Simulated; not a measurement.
The cell is HfTi3O8 on the sites of the cubic fluorite structure (relaxed group Cmmm); cell and atoms were relaxed with r2SCAN. Space group Cmmm (No. 65), orthorhombic; conventional cell a = 6.851 Å, b = 9.731 Å, c = 3.454 Å, 9.60 Å³ an atom. Around Hf lie 8 O at 2.15–2.16 Å; around O lie 4 Ti at 2.10–2.11 Å; around O lie 2 Ti at 2.07 Å and 2 Hf at 2.15 Å; around Ti lie 8 O at 2.07–2.11 Å; around O lie 3 Ti at 2.07–2.10 Å and 1 Hf at 2.16 Å; around Ti lie 8 O at 2.07–2.10 Å.

```cif
data_structure
_symmetry_space_group_name_H-M 'Cmmm'
_symmetry_Int_Tables_number 65
_cell_length_a 6.8509
_cell_length_b 9.7311
_cell_length_c 3.4545
_cell_angle_alpha 90.000
_cell_angle_beta 90.000
_cell_angle_gamma 90.000
_cell_volume 230.30
loop_
_atom_site_label
_atom_site_type_symbol
_atom_site_symmetry_multiplicity
_atom_site_Wyckoff_symbol
_atom_site_fract_x
_atom_site_fract_y
_atom_site_fract_z
_atom_site_occupancy
Hf1 Hf 2 a 0.00000 0.00000 0.00000 1
O1 O 4 j 0.50000 0.12260 0.50000 1
O2 O 4 j 0.50000 0.36902 0.50000 1
Ti1 Ti 4 f 0.25000 0.75000 0.50000 1
O3 O 8 p 0.74201 0.87255 0.00000 1
Ti2 Ti 2 b 0.50000 0.00000 0.00000 1
```

3 runs of the program on this cell differ in the functional (and in the settings that go with it). Levels are in eV from each run's valence top; v1 is the last filled band, c1 the first empty one.

Run A, mean stress -2.9 GPa (compression positive):
```
point     v5     v3     v1    c1    c2    c3
    Γ  -2.18  -0.98  -0.04  2.74  2.77  2.93
    Y  -1.24  -1.22  -1.15  2.82  2.94  3.41
   C₀  -1.48  -1.36  -1.08  2.92  3.00  3.47
```

Run B, mean stress 0.0 GPa (compression positive):
```
point     v5     v3     v1    c1    c2    c3
    Γ  -1.98  -0.86   0.00  1.63  1.66  1.80
    Y  -1.09  -1.08  -0.99  1.73  1.78  2.26
   C₀  -1.31  -1.19  -0.94  1.81  1.84  2.30
```

Run C, mean stress -3.0 GPa (compression positive):
```
point     v5     v3     v1    c1    c2    c3
    Γ  -2.22  -0.99  -0.04  3.46  3.49  3.66
    Y  -1.27  -1.24  -1.17  3.55  3.67  4.15
   C₀  -1.51  -1.38  -1.10  3.65  3.73  4.21
```

Q: Match the runs to r2SCAN, HSE06, PBE0.

A: A is HSE06, B is r2SCAN, C is PBE0. In order of the gap: r2SCAN 1.63, HSE06 2.74, PBE0 3.46 eV. The stress vanishes for r2SCAN, which relaxed the cell.

No spin polarisation and no zero-point or thermal motion; the cell was built from a prototype and may be hypothetical.

No spin-orbit coupling is included; it can move band edges with weight on the heavy atoms by tenths of an eV.

The stress of a hybrid is loosely converged in these runs.

The meshes of the hybrids are coarse, so their gaps aren't converged to the digits shown.

Wall time of the runs with 12 atoms in the input: PBE band structure, 31 s; r2SCAN relaxation, 31 s; r2SCAN single point, 40 s; PBE relaxation, 58 s; PBE0 single point, 2.1 min; HSE06 single point, 3.1 min. They ran on one NVIDIA H100 GPU, with 2 threads of AMD EPYC 7R13 (Zen 3). Each time covers all that its run computed. The hosts were shared, and the program was a development build.
